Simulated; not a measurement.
The guess for Cs2Bi2B3Ir2 was made by a generator: random cell by space group and Wyckoff sites (P4/mmm, No. 123). Its size is a rough estimate.

```
CELL_PARAMETERS angstrom
5.13456 0.00000 0.00000
0.00000 5.13456 0.00000
0.00000 0.00000 9.78326
ATOMIC_POSITIONS crystal
Cs 0.50000 0.50000 0.72779
Cs 0.50000 0.50000 0.27221
B 0.00000 0.00000 0.15930
B 0.00000 0.00000 0.84070
B 0.50000 0.50000 0.00000
Bi 0.00000 0.50000 0.50000
Bi 0.50000 0.00000 0.50000
Ir 0.00000 0.50000 0.00000
Ir 0.50000 0.00000 0.00000
```

Theory: DFT PBE, scalar-relativistic, plane waves, PAW. Cutoff 420 eV, Gaussian smearing, Γ-centred meshes. Cell and atoms relax first on a coarse mesh, the cell is then made exact in the group found at 0.06 to 0.08 Å, and last on a converged mesh; the steps can't lower the symmetry of their start. No spin polarisation.

A guess keeps its type if space group and coordination stay and the shape of the cell changes little (axis ratios within about 15 %, angles within 6°); the volume may change.

**Question.** Does it keep its structure type, or change into something else?

**Answer.** It doesn't keep its type. The symmetry stays P4/mmm (No. 123). The volume per atom shrinks by 3.7 %, from 28.7 to 27.6 Å³. The shortest distance goes from 2.57 Å (B–Ir) to 1.78 Å (B–B). The ratio c/a of the conventional cell changes by a factor of 1.70. Counting neighbours within 15 % of an atom's shortest distance, the start has B 5/6, Bi 8, Cs 1, Ir 2 and the end B 1/4, Bi 4, Cs 1, Ir 6. In detail, at the end Cs is surrounded by 1 B at 3.32 Å, 4 B at 3.86 Å, 4 Ir at 3.94 Å, 4 Bi at 4.15 Å and 4 Cs at 4.25 Å; B on a site of symmetry 4mm has 1 B at 1.78 Å and 4 Ir at 2.30 Å; Bi is surrounded by 4 Bi at 3.00 Å and 4 Cs at 4.15 Å; Ir is surrounded by 2 B at 2.12 Å, 4 B at 2.30 Å, 4 Ir at 3.00 Å and 4 Cs at 3.94 Å; 1 more site not described.

```
Cs B Bi Ir
1.0
     4.24696    0.00000    0.00000
     0.00000    4.24696    0.00000
     0.00000    0.00000   13.76641
Cs B Bi Ir
2 3 2 2
Direct
  0.50000 0.50000 0.75862
  0.50000 0.50000 0.24138
  0.00000 0.00000 0.06465
  0.00000 0.00000 0.93535
  0.50000 0.50000 0.00000
  0.00000 0.50000 0.50000
  0.50000 0.00000 0.50000
  0.00000 0.50000 0.00000
  0.50000 0.00000 0.00000
```

Formation energies are uncorrected and refer to the elements' standard structures at the same level.

**Question.** At what energy does it end?

**Answer.** +0.27 eV/atom. It can't be a ground state, since the elements alone are lower.

The last run used an 8×8×4 mesh (in the run's order of axes) for its 9-atom cell and Gaussian smearing of 0.10 eV. These runs have no spin–orbit coupling, which can matter for Bi and Ir. The cell is a metal run without spin; a magnetic state may lie lower. A structure relaxed within its symmetry needn't be a true minimum. Another cell of the same search, in P-3m1, lies 134 meV/atom lower, so this cell isn't the stable form at this level.

In counts of neighbours, a slash parts the counts of unlike sites.

Wall times with 9 atoms in the input, where recorded: PBE single point, 84 s; PBE cell relaxation (4 runs), 60 s to 6.6 min each. They ran on one thread of Intel Xeon at 2.5 GHz (Skylake/Cascade Lake). Launch command: `dft run input.yaml --threads 1 --pin off --max-ram 2560MiB --backend cpu --events-out ev --progress --plain --runs-dir out`. The times give a sense of scale, and aren't a controlled comparison. The hosts were shared, and the program was a development build.
